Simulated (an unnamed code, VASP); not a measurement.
SiC in VASP and in the unnamed code

INCAR

```
ALGO = Fast ; DIPOL = 0.5 0.5 0.257
EDIFF = 1E-6 ; ENCUT = 520
GGA = PE ; IDIPOL = 3
ISIF = 2 ; ISMEAR = 0
IVDW = 12 ; LASPH = T
LCHARG = F ; LDIPOL = T
LREAL = F ; LWAVE = F
NBANDS = 11 ; NELM = 80
PREC = Accurate ; SIGMA = 0.05
```

Contents of KPOINTS:

```
k-points
0
Gamma
  9 9 1
```

Contents of POSCAR:

```
SiC
1.0
    3.0912139046      0.0000000000      0.0000000000
   -1.5456069523      2.6770697699      0.0000000000
    0.0000000000      0.0000000000     17.5000000000
C Si
1 1
Direct
    0.3333333333      0.6666666667      0.2571428571
    0.6666666667      0.3333333333      0.2571428571
```

Input for the unnamed code:

```yaml
crystal:
  lattice:
    - [3.0912139046, 0.0, 0.0]
    - [-1.5456069523, 2.6770697699, 0.0]
    - [0.0, 0.0, 17.5]
  atoms:
    - { symbol: C, position: [0.3333333333, 0.6666666667, 0.2571428571] }
    - { symbol: Si, position: [0.6666666667, 0.3333333333, 0.2571428571] }
basis:
  ecutwfc: 420
kpoints:
  mp_grid: { grid: [9, 9, 1] }
hamiltonian:
  xc: pbe
  dispersion: d3bj
scf:
  occupations: { method: gaussian, width: 0.05 }
output:
  forces: true
  eigenvalues: true
efield:
  axis: 3
  dipole_correction: true
  ramp_width: 0.04
```

Alike in both runs: task single point; functional PBE; dispersion D3(BJ); k mesh 9 × 9 × 1; occupations gaussian, width 0.05 eV; no spin polarisation.

```csv
,VASP,unnamed code
version,VASP 6.6.1,unnamed code
potentials or method,"VASP PAW PBE potentials, release 64 (C, Si)","scalar-relativistic, plane waves, PAW"
plane-wave cutoff (eV),520,420
valence electrons in the cell,8,8
```

|  | VASP | unnamed code | unnamed code less VASP |
| --- | --- | --- | --- |
| gap on the k mesh at the Fermi level (eV) | 2.57 | 2.58 | +0.011 |
| least direct gap on the mesh (eV) | 2.57 | 2.58 | +0.011 |

Time and hardware:

- unnamed code: 2.1 s of wall time on 1 thread of an Arm Neoverse V2, started by `dft run input.yaml --threads 1 --pin off --max-ram 3072MiB --backend cpu --events-out ev --progress --plain --runs-dir out`.

Each time is that of a single run on a shared host, so it is rough. A run may also have computed things that aren't shown. The unnamed code was a development build. These times show the scale of the cost.
